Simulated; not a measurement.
Task: a ranking of structure types by relaxed energy of CaBi3 on several prototypes, with the program, Python API. Give the script and its output. Settings (first run): LDA, PAW, cutoff 320 eV, Gaussian smearing of 0.1 eV.

Script `prototypes_cabi3.py`:
```python
"""Structural preference of CaBi3 among simple prototypes."""

from dataclasses import dataclass
import warnings

import dft as az
import numpy as np
import pandas as pd
import spglib


@dataclass(frozen=True)
class Settings:
    cutoff_ev: int = 320
    tolerance: float = 1e-08
    functional: str = "lda"
    k_spacing: float = 0.26
    occupations: str = "gaussian"
    smearing_width: float = 0.1


cfg = Settings()


def fe3al(A, B, a):
    return (
        az.Lattice.fcc(a)
        .space_group(225)
        .atom(A, [0, 0, 0])
        .atom(B, [0.5, 0.5, 0.5])
        .atom(B, [0.25, 0.25, 0.25])
        .primitive()
    )


def cu3au(first, second, a):
    return (
        az.Lattice.cubic(a)
        .space_group(221)
        .atom(first, [0, 0, 0])
        .atom(second, [0, 0.5, 0.5])
    )


def reo3(A, B, a):
    return (
        az.Lattice.cubic(a)
        .space_group(221)
        .atom(A, [0, 0, 0])
        .atom(B, [0.5, 0, 0])
    )


def solve(name, crystal, relax=True):
    calc = (
        crystal.calculation()
        .basis(cfg.cutoff_ev)
        .scf(tolerance=cfg.tolerance, lower_state_search="light", self_checks="low")
        .functional(cfg.functional)
        .kpoints(spacing=cfg.k_spacing)
        .occupations(cfg.occupations, width=cfg.smearing_width)
        .stress()
        .band_table()
    )
    if relax:
        calc = calc.relax(force_tolerance=0.03, max_steps=40, cell=True)
    return calc.run(threads=1, backend="cpu")

def bulk_modulus(name, outcome, step=0.02):
    # B = -V dP/dV from the pressures of two uniformly scaled cells, atoms held at their fractions
    pressure = []
    for factor in (1 - step, 1.0, 1 + step):
        cell = az.Crystal(lattice=az.Lattice.of(outcome.lattice.cell_ang * factor ** (1 / 3)))
        for site in outcome.report["lattice"]["sites"]:
            cell = cell.atom(site["symbol"], site["position_frac"])
        pressure.append(np.trace(solve(name, cell, relax=False).report["stress_gpa"]) / 3)
    slope, bend = (pressure[0] - pressure[2]) / (2 * step), abs(pressure[0] + pressure[2] - 2 * pressure[1])
    # a jump of mesh or basis between the cells shows as a kink: no modulus then
    return float(slope) if bend < 12 * step**2 * abs(slope) + 0.15 and abs(pressure[1]) < 1.5 else float("nan")

def relaxed_twice(name, crystal):
    # the second pass draws mesh and plane waves anew for the relaxed cell
    first = solve(name, crystal)
    again = az.Crystal(lattice=az.Lattice.of(first.lattice.cell_ang))
    for site in first.report["lattice"]["sites"]:
        again = again.atom(site["symbol"], site["position_frac"])
    return solve(name, again)


def space_group(outcome):
    sites = outcome.report["lattice"]["sites"]
    kinds = sorted({site["symbol"] for site in sites})
    cell = (outcome.lattice.cell_ang, [site["position_frac"] for site in sites], [kinds.index(site["symbol"]) for site in sites])
    return spglib.get_spacegroup(cell, symprec=0.01)


def pressure_gpa(outcome):
    return float(np.trace(outcome.report["stress_gpa"]) / 3)


def volume_per_atom(outcome):
    return abs(np.linalg.det(outcome.lattice.cell_ang)) / len(outcome.lattice.sites)

# starting lattice constants are rough guesses; the relaxation finds the rest
warnings.simplefilter("ignore")

phases = {}
phases["Fe3Al"] = fe3al("Ca", "Bi", 7.89)
phases["Cu3Au"] = cu3au("Ca", "Bi", 4.97)
phases["ReO3"] = reo3("Ca", "Bi", 5.43)

done = {}
for name, crystal in phases.items():
    try:
        done[name] = relaxed_twice(name, crystal)
    except az.NonConvergedError as error:
        print(name, "did not converge:", str(error)[:120])

energy = {name: o.report["energy_sigma0_ev"] / len(o.lattice.sites) for name, o in done.items()}
lowest = min(energy.values())
rows = [(name, len(o.lattice.sites), 1000 * (energy[name] - lowest), space_group(o), pressure_gpa(o), volume_per_atom(o), bulk_modulus(name, o)) for name, o in done.items()]
rows.sort(key=lambda row: row[2])
print(pd.DataFrame(rows, columns=["phase", "atoms", "dE (meV/atom)", "space group", "P (GPa)", "V (A^3/atom)", "B (GPa)"]).round(4).to_string(index=False))
```

```console
$ python prototypes_cabi3.py
phase  atoms  dE (meV/atom) space group  P (GPa)  V (A^3/atom)  B (GPa)
Cu3Au      4         0.0000 Pm-3m (221)  -0.0115       28.6972  56.5821
Fe3Al      4       161.4323 Fm-3m (225)  -0.0106       29.5886  53.0747
 ReO3      4      1101.0665 Pm-3m (221)   0.0155       46.9772  22.6857
```

What to keep in mind:
- The settings weren't tested for convergence.
- The cutoff lies under the one recommended for these potentials.
- Under the recommended cutoff a pressure can be off by several GPa, even in sign.
- The program warned that this SCF threshold is loose for forces or stresses.
- Pressure is positive in compression.
- Spin-orbit coupling, which matters for elements this heavy, is left out.
- The cells are built on prototypes, so most aren't the phase found in nature. Rows bear the name of their start, and a relaxation keeps or raises the symmetry. Differences under about 40 meV an atom lie within the error of mesh and functional.
- The script silences warnings, which a real study should read.
- It ran for 72 s on 1 thread of Intel(R) Xeon(R) Platinum 8488C (Sapphire Rapids), on a shared host, peak memory 0.52 GiB.
